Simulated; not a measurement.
A single-point calculation of CSi, ordered on the diamond lattice with 4 atoms a cell (no longer in that coordination) with the program, at the level r2SCAN. Cell and atoms come from a relaxation with r2SCAN.

```yaml
crystal:
  lattice:
    - [1.2669330465, 0.7314641355, 7.17825453]
    - [-1.2669330465, 0.7314641355, 7.17825453]
    - [0.0, -1.462928271, 7.17825453]
  atoms:
    - { symbol: C, position: [0.1767202024, 0.1767202024, 0.1767202024] }
    - { symbol: Si, position: [0.7286037424, 0.7286037424, 0.7286037424] }
    - { symbol: C, position: [0.8232797976, 0.8232797976, 0.8232797976] }
    - { symbol: Si, position: [0.2713962576, 0.2713962576, 0.2713962576] }
kpoints:
  mp_grid: { grid: [12, 12, 12] }
  band_path:
    path:
      - [0.0, 0.0, 0.0]
      - [0.5, 0.5, 0.5]
      - [0.8264109267, 0.1735890733, 0.5]
      - [0.5, -0.1735890733, 0.1735890733]
      - [0.5, 0.0, 0.0]
      - [0.3367945367, -0.3367945367, 0.0]
      - [0.6632054633, 0.0, 0.3367945367]
      - [0.5, 0.0, 0.5]
      - [0.646884917, 0.0, 0.353115083]
    npoints: 1
hamiltonian:
  xc: r2scan
scf:
  occupations: { method: fermi_dirac, width: 0.02 }
  n_extra_bands: 5
output:
  forces: true
  stress: true
  eigenvalues: true
```

The output follows, shortened, with numbered blanks.
```
[1]
Pseudopotential: C, paw, valence charge 4, recommended cutoff 500 eV (meta_gga)
Pseudopotential: Si, paw, valence charge 4, recommended cutoff 500 eV (meta_gga)
Functional definition: r2SCAN
Crystal: 4 atoms, lattice volume = 39.913 Å³
Basis set: ecut = 500 eV, 1023 PW (Γ), FFT grids on a1−a3, a2−a3, a3
[2]
SCF 1 converged in 9 iterations: F = -1779.384199 eV  dr2 = 4.49e-9
Free energy (F): -1779.384199 eV
Internal energy: -1779.382718 eV  (E = F + TS)
E sigma→0 (E₀):  -1779.383459 eV
Entropy (-TS):   -0.001481 eV (-0.370 meV/atom)
Fermi energy:    11.590132 eV
--- Forces (eV/Å), atoms counted from 1 ---
[3]
--- Stress (GPa, compression-positive) ---
        0.251744       0.000000       0.000000
        0.000000       0.251744       0.000000
        0.000000       0.000000       0.616525
  P = ⅓ Tr σ = 0.3733 GPa (3.733 kbar)
```

Problem. Fill in the blanks. They hold the forces, the symmetry found, the band count.

Solution.
```
[1]
scf.n_extra_bands = 5 over 8 filled bands (N_el = 16.0): the run solves 13 bands
[2]
Symmetry: 12 space group operations
Space group: R-3m (ITA 166)
[3]
  atom   1  C       0.00000      0.00000    -0.07647
  atom   2  Si      0.00000      0.00000    -0.11664
  atom   3  C       0.00000      0.00000      0.07647
  atom   4  Si      0.00000      0.00000      0.11664
```

r2SCAN gives no gap: the lowest nominally empty band dips 7.70 eV below the top of the last filled one (its bottom at S₂–F (0.10 of the way from S₂), the top at Γ), so the cell is a metal or semimetal at this level. The mean stress is +0.37 GPa (compression positive): the cell, relaxed in a separate run on its own k mesh, isn't quite at this run's minimum. The largest force is 0.12 eV/Å.

Run as `dft run input.yaml --threads 2 --pin off --max-ram 2211MiB --backend cpu --events-out ev --progress --plain --runs-dir out`. It took 10 s on 2 threads of Arm Neoverse V1 (shared host), load about 0.5 per core; peak host memory 0.47 GiB.

Values at 0 K without nuclear motion; spin polarisation is off, and the phase may be a hypothetical one.
